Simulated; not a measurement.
# Ga: properties of a relaxed candidate

The task, for Ga: compute bands, density of states and charges, see how the gap depends on the functional and measure the bulk modulus from energies at several volumes.

Program: an electronic-structure code. Level of theory: DFT PBE, scalar-relativistic, plane waves, PAW, unless a step names another level. These are calculated values, not measurements.

3 further runs of the same task are left out: 1 that didn't finish, 2 set aside as unsound or not needed.

## 1. The structure to begin with

Symmetry: Pm-3m, No. 221, cubic system. Conventional cell: a = 2.716 Å, b = 2.716 Å, c = 2.716 Å, α = 90.00°, β = 90.00°, γ = 90.00°. Ga (site symmetry m-3m) is surrounded by 6 Ga at 2.72 Å.

Structure file:

```cif
data_structure
_symmetry_space_group_name_H-M 'Pm-3m'
_symmetry_Int_Tables_number 221
_cell_length_a 2.7165
_cell_length_b 2.7165
_cell_length_c 2.7165
_cell_angle_alpha 90.000
_cell_angle_beta 90.000
_cell_angle_gamma 90.000
_cell_volume 20.05
loop_
_atom_site_label
_atom_site_type_symbol
_atom_site_symmetry_multiplicity
_atom_site_Wyckoff_symbol
_atom_site_fract_x
_atom_site_fract_y
_atom_site_fract_z
_atom_site_occupancy
Ga1 Ga 1 a 0.00000 0.00000 0.00000 1
```

The cell was relaxed beforehand at this level, from a generated guess; it needn't be the stable form of this composition. At a tolerance of 0.05 Å it has space group Pm-3m (No. 221); it has 20.05 Å³/atom, an uncorrected energy of +0.08 eV/atom over the standard state.

## 2. Electronic structure at the relaxed geometry

Contents of input.yaml:

```yaml
crystal:
  lattice:
    - [2.7161341731, 0.0, 0.0]
    - [0.0, 2.7161341731, 0.0]
    - [0.0, 0.0, 2.7171847977]
  atoms:
    - { symbol: Ga, position: [0.0, 0.0, 0.0] }
basis:
  ecutwfc: 420
kpoints:
  mp_grid: { grid: [20, 20, 20] }
  band_path:
    path:
      - [[0.0, 0.0, 0.0], [0.0, 0.5, 0.0], [0.5, 0.5, 0.0], [0.0, 0.0, 0.0], [0.0, 0.0, 0.5], [0.0, 0.5, 0.5], [0.5, 0.5, 0.5], [0.0, 0.0, 0.5]]
      - [[0.0, 0.5, 0.0], [0.0, 0.5, 0.5]]
      - [[0.5, 0.5, 0.0], [0.5, 0.5, 0.5]]
    npoints: 14
hamiltonian:
  xc: pbe
scf:
  occupations: { method: gaussian, width: 0.1 }
  n_extra_bands: 6
output:
  forces: true
  stress: true
  eigenvalues: true
  populations: true
  dos: { projected: true, de: 0.02, nscf_kmesh: { grid: [24, 24, 24] } }
  bader: true
  write_density: true
  write_potential: true
  elf: true
  volumetric_format: npy
```

Started as:

```
$ dft run input.yaml --threads 1 --pin off --max-ram 2048MiB --backend cpu --events-out ev --progress --plain --runs-dir out
```

Log, cut to the lines that bear on the results:

```text
Warning: RAYON_NUM_THREADS=1 ignored (pool sized by the plan → 1); use --threads N
scf.n_extra_bands = 6 over 7 filled bands (N_el = 13.0): the run solves 13 bands
[...]
Pseudopotentials: kind: paw
Pseudopotential: Ga, paw, valence charge 13, recommended cutoff 420 eV (normal), Ga.paw
Functional definition: PBE
[...]
Crystal: 1 atoms, lattice volume = 20.046 Å³
Basis set: ecut = 420 eV, 389 PW (Γ), exchange–correlation on 40×40×40 points (8 copies of the dense FFT grid, shifted against one another)
Bands: 13, of which v1, the nominal top of the filled ones, is band 7 counted from 1 (6 counted from 0)
Symmetry: 16 space group operations
Space group: P4/mmm (ITA 123), of the structure as read, at distance tolerance 2.7e-5 Å
[...]
Fermi energy:    8.683640 eV
[...]
--- Forces (eV/Å), atoms counted from 1 ---
  atom   1  Ga     0.00000000     0.00000000     0.00000000
[...]
--- Stress (GPa, compression-positive) ---
        0.026225       0.000000       0.000000
        0.000000       0.026225       0.000000
        0.000000       0.000000      -0.005130
  P = ⅓ Tr σ = 0.0158 GPa (0.158 kbar)
--- Band table (eV; the first three rows and the last of 726) ---
  k-point 0: bands = ["-6.4035", "-6.4030", "-5.8883", "-5.8883", "-5.8880", "-1.8765", "17.6258", "17.6412", "17.6412", "20.4793", "20.4880", "23.0330", "38.2373"]
[...]
--- Löwdin populations: 1 site ---
  site symbol       q [e]
     0     Ga     12.9849
  spilling = 0.001163 (of n_electrons = 13.000000)
--- Bader charges: 1 site ---
  site symbol  charge [e]  shift [e]
     0     Ga      0.0000     0.0000
  estimated error of the sums over rays = 3.8e-7 e
```

Run time: 26 s. Hardware: 1 thread of Arm Neoverse V1, shared host; peak memory 0.46 GiB.

Site by site:

```tsv
atom	Löwdin electrons	Bader charge (e)	Bader volume (Å³)
Ga1	12.98	+0.00	20.1
```

From bands.tsv, the levels nearest the Fermi level at the path's corners, in eV from the Fermi level:

```tsv
point	band 6	band 7	band 8	band 9	band 10
Γ	-10.56	8.94	8.96	8.96	11.80
X	-6.20	-4.10	12.37	12.38	15.38
M	-1.65	-0.66	-0.66	4.22	15.88
Γ	-10.56	8.94	8.96	8.96	11.80
Z	-6.21	-4.10	12.38	12.38	15.39
R	-1.65	-0.66	-0.66	4.22	15.89
A	2.62	2.62	2.63	3.77	8.17
Z	-6.21	-4.10	12.38	12.38	15.39
X	-6.20	-4.10	12.37	12.38	15.38
R	-1.65	-0.66	-0.66	4.22	15.89
M	-1.65	-0.66	-0.66	4.22	15.88
A	2.62	2.62	2.63	3.77	8.17
```

Counts of states by energy window (eV from the Fermi level), total and by projection:

| from | to | total | Ga 4s | Ga 4p |
| --- | --- | --- | --- | --- |
| -8 | -7 | 0.25 | 0.13 | 0.11 |
| -7 | -6 | 0.32 | 0.18 | 0.13 |
| -6 | -5 | 0.32 | 0.19 | 0.13 |
| -5 | -4 | 0.26 | 0.14 | 0.11 |
| -4 | -3 | 0.29 | 0.12 | 0.17 |
| -3 | -2 | 0.34 | 0.10 | 0.23 |
| -2 | -1 | 0.38 | 0.08 | 0.29 |
| -1 | 0 | 0.48 | 0.07 | 0.40 |
| 0 | 1 | 0.45 | 0.06 | 0.38 |
| 1 | 2 | 0.44 | 0.07 | 0.35 |
| 2 | 3 | 0.45 | 0.08 | 0.35 |
| 3 | 4 | 0.41 | 0.07 | 0.31 |
| 4 | 5 | 0.37 | 0.06 | 0.26 |
| 5 | 6 | 0.47 | 0.08 | 0.26 |

A further 10 or so states lie below the table's range.

Density in a lattice plane of the grid's cell (edges 2.72 and 2.72 Å, at 0.000 of the third edge), which holds Ga.

Ten even steps from ' ' (0.09 e/Å³) to '@' (52.09 e/Å³):
```
##**==::..                              ..::==**
==--::..                                  ..::--
......                                      ....
                                                
                                                
                                                
                                                
                                                
                                                
                                                
                                                
                                                
                                                
                                                
                                                
                                                
......                                      ....
==--::..                                  ..::--
##**==::..                              ..::==**
@@##++--..                              ..--++##
```
Columns run along the first of these edges and rows up along the second, over one cell in 24 and 20 even steps from the bottom left corner. Atoms in the plane (fractional): Ga at (0.00, 0.00).

ELF in the same plane.

Ten even steps from ' ' (0.05) to '@' (0.50):
```
--..      ::--++++**##%%@@%%##**++++--::      ..
        ..--==++++**##%%@@%%##**++++==--..      
      ..::====++++**##%%%%%%##**++++====::..    
..::::--====++++++**####%%####**++++++====--::::
----====++++++++****##########****++++++++====--
++++++++++++++**********************++++++++++++
++++++++************++++++++++************++++++
##############****++==========++****############
%%%%%%%%%%####**++====------====++**####%%%%%%%%
@@@@@@@@%%%%##**++==----------==++**##%%%%@@@@@@
%%%%%%%%%%####**++====------====++**####%%%%%%%%
##############****++==========++****############
++++++++************++++++++++************++++++
++++++++++++++**********************++++++++++++
----====++++++++****##########****++++++++====--
..::::--====++++++**####%%####**++++++====--::::
      ..::====++++**##%%%%%%##**++++====::..    
        ..--==++++**##%%@@%%##**++++==--..      
--..      ::--++++**##%%@@%%##**++++--::      ..
@@==      ::--++++**##%%@@%%##**++++--::      ==
```
Columns run along the first of these edges and rows up along the second, over one cell in 24 and 20 even steps from the bottom left corner. Atoms in the plane (fractional): Ga at (0.00, 0.00).

Both are smooth fields of the valence electrons: close to the nuclei they are not physical.

Outside the cores ELF peaks at 0.48 on the Ga–Ga line, 1.4 Å from Ga.

## 3. A run with other settings

Contents of input.yaml:

```yaml
crystal:
  lattice:
    - [1.90129392, 0.0, 0.0]
    - [0.0, 1.90129392, 0.0]
    - [0.0, 0.0, 1.90202936]
  atoms:
    - { symbol: Ga, position: [0.0, 0.0, 0.0] }
basis:
  ecutwfc: 420
kpoints:
  mp_grid: { grid: [20, 20, 20] }
hamiltonian:
  xc: pbe
scf:
  occupations: { method: gaussian, width: 0.1 }
  max_iter: 50
output:
  forces: true
  eigenvalues: true
  stress: true
```

Started as:

```
$ dft run input.yaml --threads 1 --pin off --max-ram 2048MiB --backend cpu --events-out ev --progress --plain --runs-dir out
```

Log, cut to the lines that bear on the results:

```text
Warning: RAYON_NUM_THREADS=1 ignored (pool sized by the plan → 1); use --threads N
[...]
[... 3 set-up lines as earlier in the session ...]
[...]
Crystal: 1 atoms, lattice volume = 6.876 Å³
Basis set: ecut = 420 eV, 147 PW (Γ), exchange–correlation on 30×30×30 points (8 copies of the dense FFT grid, shifted against one another)
[...]
Fermi energy:    32.321541 eV
[...]
--- Forces (eV/Å), atoms counted from 1 ---
  atom   1  Ga    -0.00000000    -0.00000000     0.00000000
[...]
--- Stress (GPa, compression-positive) ---
      653.851024       0.000000       0.000000
        0.000000     653.851024       0.000000
        0.000000       0.000000     652.649440
  P = ⅓ Tr σ = 653.4505 GPa (6534.505 kbar)
--- Band table (eV; the first three rows and the last of 726) ---
  k-point 0: bands = ["9.7094", "10.7800", "10.7832", "15.2756", "15.2756", "15.2768", "50.1934", "50.2256", "50.2256", "53.9108", "53.9313"]
[...]
```

It took 6.2 s on 1 thread of Arm Neoverse V1, shared host; peak memory 0.33 GiB.

## 4. Can this result be trusted?

This run ends as converged. It gives a pressure of 653 GPa, far from the sound run.

All distances are much too short, so cores begin to overlap. The shortest distance in the input is 1.90 Å.

The cure: restore the intended size.

```tsv
run	ending	energy change	pressure (GPa)	gap (eV)	force (eV/Å)	cycles	time
step 2	converged	0	0.0	0.00	0.00	6	26 s
altered	converged	+9.84 eV/atom	653.5	0.00	0.00	6	6.2 s
```

Changing the structure moves the energy by +9.84 eV/atom, and the pressure goes from 0.0 to 653.5 GPa.

## 5. The same geometry with r2SCAN

input.yaml, as its differences from that of step 2:

```diff
@@ -8,3 +8,3 @@
 basis:
-  ecutwfc: 420
+  ecutwfc: 500
 kpoints:
@@ -18,3 +18,3 @@
 hamiltonian:
-  xc: pbe
+  xc: r2scan
 scf:
```

Started as:

```
$ dft run input.yaml --threads 1 --pin off --max-ram 2048MiB --backend cpu --events-out ev --progress --plain --runs-dir out
```

Log:

```text
Warning: RAYON_NUM_THREADS=1 ignored (pool sized by the plan → 1); use --threads N
scf.n_extra_bands = 6 over 7 filled bands (N_el = 13.0): the run solves 13 bands
Engine: dft, aarch64-unknown-linux-gnu
[... 1 set-up line as earlier in the session ...]
Pseudopotential: Ga, paw, valence charge 13, recommended cutoff 500 eV (meta_gga), Ga.paw
Functional definition: r2SCAN
  parameter k0 = 0.174
  parameter k1 = 0.065
  parameter a1 = 4.9479
  exchange = r2scan_x(k0 = k0, k1 = k1, a1 = a1)
  correlation = r2scan_c
Crystal: 1 atoms, lattice volume = 20.046 Å³
Basis set: ecut = 500 eV, 485 PW (Γ), exchange–correlation on 80×80×80 points (64 copies of the dense FFT grid, shifted against one another)
Bands: 13, of which v1, the nominal top of the filled ones, is band 7 counted from 1 (6 counted from 0)
[... 2 set-up lines as earlier in the session ...]
k-points: 726 of 8000
Non-local potential: Ga, projectors of the file, l = 0: 2, l = 1: 2, l = 2: 3, l = 3: 1
PAW form: soft (Blöchl's): semilocal exchange-correlation on the pseudo side does not see the compensation charge
PAW frozen core: Ga, regenerated for the run's functional (the file was generated under x = pbe(κ = 0.804, μ = 0.2195149727645171), c = pbe(β = 0.06672455060314922))
PAW one-centre angular grid: Ga, 590 points (default); XC on 160 Gauss nodes
Initial density: superposition of atomic densities (neutral atoms: chi_scale 0, normalization atom), corrected by the library's trained network
Initial wavefunctions: pseudopotential atomic-orbital guess
Functional: x = r2scan, c = r2scan; τ floored in thin density (d = 2e-4 eV/Å³)
SCF iter   1: F=—  HF=-3790.112429 eV  |F-HF|=—  |Δ(HF+E_count)|=         —  Δρ=9.77e-3  dr2=7.67e-3  dr2_τ=6.16e-4  ethr=1.77e-3  ⟨swp⟩=5.1  Hψ=54986  notcnv=0  defer=119
preconditioner: auto → none  [metal: Δε(μ)=0.052 eV  Ē_g=25.967 eV  σ=0.100 eV  W_gap=0.27  n_scr=6 (ndim 8)  ℏωp=29.9 eV  f_vac=0.000  D(μ)=0.45/eV (n_scr^D=0)  sad-step TF]
SCF iter   2: F=—  HF=-3790.118633 eV  |F-HF|=—  |Δ(HF+E_count)|=   6.20e-3  Δρ=2.86e-3  dr2=6.87e-4  dr2_τ=2.29e-5  ethr=5.90e-5  ⟨swp⟩=2.0  Hψ=23481  notcnv=0  defer=1203
SCF iter   3: F=—  HF=-3790.118596 eV  |F-HF|=—  |Δ(HF+E_count)|=   3.70e-5  Δρ=1.47e-3  dr2=1.71e-4  dr2_τ=1.18e-6  ethr=5.29e-6  ⟨swp⟩=2.3  Hψ=13041  notcnv=0  defer=1203
SCF iter   4: F=—  HF=-3790.118599 eV  |F-HF|=—  |Δ(HF+E_count)|=   2.85e-6  Δρ=4.89e-4  dr2=1.97e-5  dr2_τ=1.36e-7  ethr=1.32e-6  ⟨swp⟩=2.0  Hψ=9348  notcnv=0  defer=1203
SCF iter   5: F=—  HF=-3790.118597 eV  |F-HF|=—  |Δ(HF+E_count)|=   1.78e-6  Δρ=8.38e-5  dr2=5.33e-7  dr2_τ=4.06e-9  ethr=1.52e-7  ⟨swp⟩=2.0  Hψ=9418  notcnv=0  defer=1203
SCF iter   6: F=-3790.118597 eV  HF=-3790.118597 eV  |F-HF|=4.22e-10  |Δ(HF+E_count)|=   6.40e-8  Δρ=9.50e-6  dr2=6.35e-9  dr2_τ=5.59e-11  ethr=7.69e-10  ⟨swp⟩=11.2  Hψ=58862  notcnv=0
SCF 1 converged in 6 iterations: F = -3790.118597 eV  dr2 = 6.35e-9
  Residual-converged pass: ⟨swp⟩=1.0  Hψ=12350  notcnv=0  max |occ|·‖R‖ = 7.0e-9 eV (tolerance 1.0e-8 eV)  dr2=6.35e-9  dr2_τ=5.59e-11  dr2_onsite=1.45e-9  max |Δocc| = 3.1e-9
NSCF: frozen V_eff on 129 k-points
NSCF: frozen V_eff on 1183 k-points
SCF converged after 6 iterations
Free energy (F): -3790.118597 eV
Harris-Foulkes:  -3790.118597 eV  (|F-HF|=4.22e-10)
Internal energy: -3790.116296 eV  (E = F + TS)
E sigma→0 (E₀):  -3790.117447 eV
Entropy (-TS):   -0.002301 eV (-2.301 meV/atom)
Fermi energy:    8.535577 eV
--- Per-component energies (eV) ---
  E_band       = -54.889351
  E_kinetic    = 114.013471
  E_local      = -1870.086620  (includes V_loc(G=0)·N_el)
  E_nonlocal   = 423.931828
  E_hartree    = 876.035843
  E_xc         = -62.272117
  E_vxc        = -59.575937  (∫ρ·V_xc dr)
  E_paw        = -2000.200883  (= ΣΔE_a)
  E_vpaw       = -418.581218  (= ΣTr[D̂ρ^β])
  E_aug_tail   = -0.000041  (compensation charges beyond the density's cutoff)
  E_vtau       = 3.341364  (kinetic-family band-sum trace: ∫τ·v_τ [+ j·A + Jᵃ·Aᵃ] dr)
  E_ewald      = -1270.884708
  E_core_change = -0.653070  (= ΣΔE_core)
  E_smearing   = -0.002301  (= −TS)
  E_closure    = 0.000000  (closes the sum)
  Σ components = -3790.118597   (vs F -3790.118597, Δ=0.00e0)
--- Forces (eV/Å), atoms counted from 1 ---
  atom   1  Ga     0.00000000    -0.00000000     0.00000000
  max |Σ_I F_I| component: 6.93e-33 eV/Å
--- Stress (GPa, compression-positive) ---
       -2.633702       0.000000       0.000000
        0.000000      -2.633702       0.000000
        0.000000       0.000000      -2.667788
  P = ⅓ Tr σ = -2.6451 GPa (-26.451 kbar)
--- Band table (eV; the first three rows and the last of 726) ---
  k-point 0: bands = ["-7.0668", "-7.0663", "-6.5262", "-6.5262", "-6.5259", "-2.5198", "18.0270", "18.0433", "18.0433", "20.8363", "20.8453", "24.2717", "39.7014"]
  k-point 1: bands = ["-7.0657", "-7.0574", "-6.5299", "-6.5299", "-6.5256", "-2.4665", "17.0550", "18.0988", "18.0988", "20.8904", "21.6440", "24.5622", "38.5896"]
  k-point 2: bands = ["-7.0627", "-7.0318", "-6.5405", "-6.5405", "-6.5247", "-2.3064", "15.3614", "18.2644", "18.2644", "21.0255", "22.6493", "25.6263", "36.8223"]
  k-point 725: bands = ["-6.8817", "-6.8813", "-6.8813", "-6.3764", "-6.3758", "11.2356", "11.2356", "11.2411", "12.8809", "17.1555", "17.1584", "17.1584", "19.4329"]
--- Löwdin populations: 1 site ---
  site symbol       q [e]
     0     Ga     12.9843
  spilling = 0.001206 (of n_electrons = 13.000000)
--- Bader charges: 1 site ---
  site symbol  charge [e]  shift [e]
     0     Ga      0.0000     0.0000
  estimated error of the sums over rays = 5.4e-7 e
```

Run time: 45 s. Hardware: 1 thread of Arm Neoverse V1, shared host; peak memory 0.55 GiB.

Site by site:

```tsv
atom	Löwdin electrons	Bader charge (e)	Bader volume (Å³)
Ga1	12.98	+0.00	20.1
```

From bands.tsv, the levels nearest the Fermi level at the path's corners, in eV from the Fermi level:

| point | band 6 | band 7 | band 8 | band 9 |
| --- | --- | --- | --- | --- |
| Γ | -11.05 | 9.49 | 9.51 | 9.51 |
| X | -6.45 | -4.28 | 13.12 | 13.14 |
| M | -1.57 | -0.74 | -0.74 | 4.68 |
| Γ | -11.05 | 9.49 | 9.51 | 9.51 |
| Z | -6.45 | -4.28 | 13.13 | 13.13 |
| R | -1.57 | -0.75 | -0.75 | 4.68 |
| A | 2.70 | 2.70 | 2.71 | 4.34 |
| Z | -6.45 | -4.28 | 13.13 | 13.13 |
| X | -6.45 | -4.28 | 13.12 | 13.14 |
| R | -1.57 | -0.75 | -0.75 | 4.68 |
| M | -1.57 | -0.74 | -0.74 | 4.68 |
| A | 2.70 | 2.70 | 2.71 | 4.34 |

Counts of states by energy window (eV from the Fermi level), total and by projection:

```csv
from,to,total,Ga 4s,Ga 4p
-8,-7,0.25,0.13,0.12
-7,-6,0.32,0.19,0.13
-6,-5,0.29,0.17,0.12
-5,-4,0.24,0.13,0.11
-4,-3,0.29,0.11,0.18
-3,-2,0.33,0.09,0.23
-2,-1,0.37,0.08,0.29
-1,0,0.46,0.06,0.40
0,1,0.43,0.06,0.36
1,2,0.41,0.07,0.33
2,3,0.42,0.08,0.33
3,4,0.40,0.07,0.31
4,5,0.34,0.06,0.26
5,6,0.38,0.06,0.22
```

A further 10 or so states lie below the table's range.

Density in a lattice plane of the grid's cell (edges 2.72 and 2.72 Å, at 0.000 of the third edge), which holds Ga.

Values in e/Å³, 12 rows by 12 columns:
```
30.34 17.98  4.98  1.17  0.46  0.27  0.25  0.27  0.46  1.17  4.98 17.98
 7.74  4.97  1.84  0.69  0.35  0.23  0.20  0.23  0.35  0.69  1.84  4.97
 1.52  1.17  0.69  0.39  0.25  0.18  0.16  0.18  0.25  0.39  0.69  1.17
 0.52  0.46  0.35  0.25  0.18  0.14  0.12  0.14  0.18  0.25  0.35  0.46
 0.28  0.27  0.23  0.18  0.14  0.11  0.10  0.11  0.14  0.18  0.23  0.27
 0.28  0.25  0.20  0.16  0.12  0.10  0.09  0.10  0.12  0.16  0.20  0.25
 0.28  0.27  0.23  0.18  0.14  0.11  0.10  0.11  0.14  0.18  0.23  0.27
 0.52  0.46  0.35  0.25  0.18  0.14  0.12  0.14  0.18  0.25  0.35  0.46
 1.52  1.17  0.69  0.39  0.25  0.18  0.16  0.18  0.25  0.39  0.69  1.17
 7.74  4.97  1.84  0.69  0.35  0.23  0.20  0.23  0.35  0.69  1.84  4.97
30.34 17.98  4.98  1.17  0.46  0.27  0.25  0.27  0.46  1.17  4.98 17.98
52.25 30.34  7.75  1.52  0.52  0.28  0.28  0.28  0.52  1.52  7.75 30.34
```
Columns run along the first of these edges and rows up along the second, over one cell in 12 and 12 even steps from the bottom left corner. Atoms in the plane (fractional): Ga at (0.00, 0.00).

ELF in the same plane.

Values, 12 rows by 12 columns:
```
0.07 0.05 0.11 0.23 0.31 0.41 0.50 0.41 0.31 0.23 0.11 0.05
0.08 0.11 0.19 0.27 0.32 0.41 0.47 0.41 0.32 0.27 0.19 0.11
0.21 0.23 0.27 0.29 0.34 0.39 0.40 0.39 0.34 0.29 0.27 0.23
0.30 0.31 0.32 0.34 0.35 0.33 0.31 0.33 0.35 0.34 0.32 0.31
0.40 0.41 0.41 0.39 0.33 0.26 0.22 0.26 0.33 0.39 0.41 0.41
0.51 0.50 0.47 0.40 0.31 0.22 0.19 0.22 0.31 0.40 0.47 0.50
0.40 0.41 0.41 0.39 0.33 0.26 0.22 0.26 0.33 0.39 0.41 0.41
0.30 0.31 0.32 0.34 0.35 0.33 0.31 0.33 0.35 0.34 0.32 0.31
0.21 0.23 0.27 0.29 0.34 0.39 0.40 0.39 0.34 0.29 0.27 0.23
0.08 0.11 0.19 0.27 0.32 0.41 0.47 0.41 0.32 0.27 0.19 0.11
0.07 0.05 0.11 0.23 0.31 0.41 0.50 0.41 0.31 0.23 0.11 0.05
0.48 0.07 0.08 0.21 0.30 0.40 0.51 0.40 0.30 0.21 0.08 0.07
```
Columns run along the first of these edges and rows up along the second, over one cell in 12 and 12 even steps from the bottom left corner. Atoms in the plane (fractional): Ga at (0.00, 0.00).

Both are smooth fields of the valence electrons: close to the nuclei they are not physical.

Outside the cores ELF peaks at 0.51 on the Ga–Ga line, 1.4 Å from Ga.

## 6. Comparison of the levels of theory

```tsv
level	gap (eV)	pressure (GPa)	CPU time	against the first
PBE	0.00	0.0	26 s	× 1
r2SCAN	0.00	-2.6	45 s	× 1.7
```

All at the geometry relaxed with the first.

## 7. The cell scaled to 0.97 of its volume

Contents of input.yaml:

```yaml
crystal:
  lattice:
    - [2.6886965985, 0.0, 0.0]
    - [0.0, 2.6886965985, 0.0]
    - [0.0, 0.0, 2.68973661]
  atoms:
    - { symbol: Ga, position: [0.0, 0.0, 0.0] }
basis:
  ecutwfc: 420
kpoints:
  mp_grid: { grid: [20, 20, 20] }
hamiltonian:
  xc: pbe
scf:
  occupations: { method: gaussian, width: 0.1 }
output:
  forces: true
  stress: true
  eigenvalues: true
relax:
  adjacent_minimum: "off"
  f_tol: 0.01
  max_steps: 30
  cell: { stress_tol: 0.1, fix: [volume] }
```

Started as:

```
$ dft run input.yaml --threads 1 --pin off --max-ram 2048MiB --backend cpu --events-out ev --progress --plain --runs-dir out
```

Log, cut to the lines that bear on the results:

```text
Warning: RAYON_NUM_THREADS=1 ignored (pool sized by the plan → 1); use --threads N
[...]
[... 3 set-up lines as earlier in the session ...]
[...]
Crystal: 1 atoms, lattice volume = 19.444 Å³
Basis set: ecut = 420 eV, 389 PW (Γ), exchange–correlation on 36×36×36 points (8 copies of the dense FFT grid, shifted against one another)
[...]
  k-point 0: bands = ["-6.0654", "-6.0649", "-5.5115", "-5.5115", "-5.5112", "-1.7046", "18.2146", "18.2303", "18.2303", "21.0501", "21.0589"]
[...]
--- Relaxed structure (1 steps of the walk, 1 accepted, 1 SCFs on fresh bases) ---
  F+E_penalty+E_count = -3782.93614125 eV   max|allowed force component| = 0.000e0 eV/Å   (the final SCF, on the basis selected at the relaxed cell)
  cell:  # Å, volume = 19.4443 Å³
    - [2.6886965985, 0.0, 0.0]
    - [0.0, 2.6886965985, 0.0]
    - [0.0, 0.0, 2.68973661]
  atoms:
    - { symbol: Ga, position: [0.0, 0.0, 0.0] }
```

Wall time 21 s (1 thread of Arm Neoverse V1, shared host); peak memory 0.45 GiB.

Step by step:

```
step  energy from step 1 (eV/cell)  largest force component (eV/Å)  pressure (GPa)  volume (Å³)
   1                        0.0000                          0.0000            1.51        19.44
   2                        0.0000                          0.0000            1.51        19.44
```

Step 1 is the start. Step 2 repeats the geometry before it on a plane-wave basis chosen anew for that cell, so its energy need not be comparable with the rows above.

|  | before | after | change |
| --- | --- | --- | --- |
| a (Å) | 2.689 | 2.689 | 0.0 % |
| b (Å) | 2.689 | 2.689 | 0.0 % |
| c (Å) | 2.690 | 2.690 | 0.0 % |
| volume (Å³/atom) | 19.44 | 19.44 | 0.0 % |
| shortest distance (Å) | 2.689 | 2.689 | 0.0 % |
| space group (0.01 Å) | Pm-3m | Pm-3m | same |

(Continued in part 2 of 2.)
